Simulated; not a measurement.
The calculation used DFT PBE, scalar-relativistic, plane waves, PAW. All cells share a 420 eV cutoff and Γ-centred k meshes spaced at most about 0.3 Å⁻¹ (about 0.25 or finer for metals, 2π included). No spin polarisation.

These are static total energies at zero pressure.

Compare these two cells of Zr4InAs3, each relaxed at this level.

A.

Space group P-6m2 (No. 187). a = 3.731 Å, b = 3.731 Å, c = 14.584 Å, α = 90.00°, β = 90.00°, γ = 120.00°
```json
{"atom": "Zr", "site": "2g", "symmetry": "3m.", "x": "0.0000", "y": "0.0000", "z": "0.1531"}
{"atom": "Zr", "site": "2g", "symmetry": "3m.", "x": "0.0000", "y": "0.0000", "z": "0.6168"}
{"atom": "In", "site": "1e", "symmetry": "-6m2", "x": "0.6667", "y": "0.3333", "z": "0.0000"}
{"atom": "As", "site": "1f", "symmetry": "-6m2", "x": "0.6667", "y": "0.3333", "z": "0.5000"}
{"atom": "As", "site": "2h", "symmetry": "3m.", "x": "0.3333", "y": "0.6667", "z": "0.2654"}
```

B.

Space group I4/mmm (No. 139). a = 5.557 Å, b = 5.557 Å, c = 11.100 Å, α = 90.00°, β = 90.00°, γ = 90.00°
```json
{"atom": "Zr", "site": "4c", "symmetry": "mmm.", "x": "0.5000", "y": "0.0000", "z": "0.0000"}
{"atom": "Zr", "site": "4e", "symmetry": "4mm", "x": "0.0000", "y": "0.0000", "z": "0.2632"}
{"atom": "In", "site": "2a", "symmetry": "4/mmm", "x": "0.0000", "y": "0.0000", "z": "0.0000"}
{"atom": "As", "site": "4d", "symmetry": "-4m2", "x": "0.5000", "y": "0.0000", "z": "0.2500"}
{"atom": "As", "site": "2b", "symmetry": "4/mmm", "x": "0.5000", "y": "0.5000", "z": "0.0000"}
```

Question: Which form is favoured at zero pressure, and by what margin per atom?

Answer: A is lower, by 20 meV/atom. A has space group P-6m2 (No. 187), 22.0 Å³/atom and no gap on its mesh; B has space group I4/mmm (No. 139), 21.4 Å³/atom and no gap. Counting As atoms around In and Zr (those within 1.25 times the shortest such distance or 1.15 times the sum of covalent radii; the shortest distance is added where it is long for a bond; a slash parts the counts of unlike sites), A has Zr 3/6, In 6 from 4.4 Å and B has Zr 4/5, In 12 from 3.9 Å. In A, Zr on its first site is surrounded by 3 As at 2.71 Å and 3 In at 3.10 Å; In is surrounded by 6 Zr at 3.10 Å; As on a site of symmetry -6m2 is surrounded by 6 Zr at 2.75 Å; 2 more sites not described. In B, Zr on a site of symmetry mmm is surrounded by 4 As at 2.78 Å and 2 In at 2.78 Å; In is surrounded by 6 Zr at 2.78–2.92 Å; As on a site of symmetry -4m2 is surrounded by 6 Zr at 2.78 Å; 2 more sites not described. Both come from invented guesses. The lowest form computed isn't among them: it has space group R-3m (No. 166), 21.6 Å³/atom and lies 28 meV/atom below the best shown.

For metals, differences of a few meV/atom aren't resolved. Cells relaxed within their symmetry can be saddle points. Some types were kept out of the candidates beforehand, so the set may lack a known form.
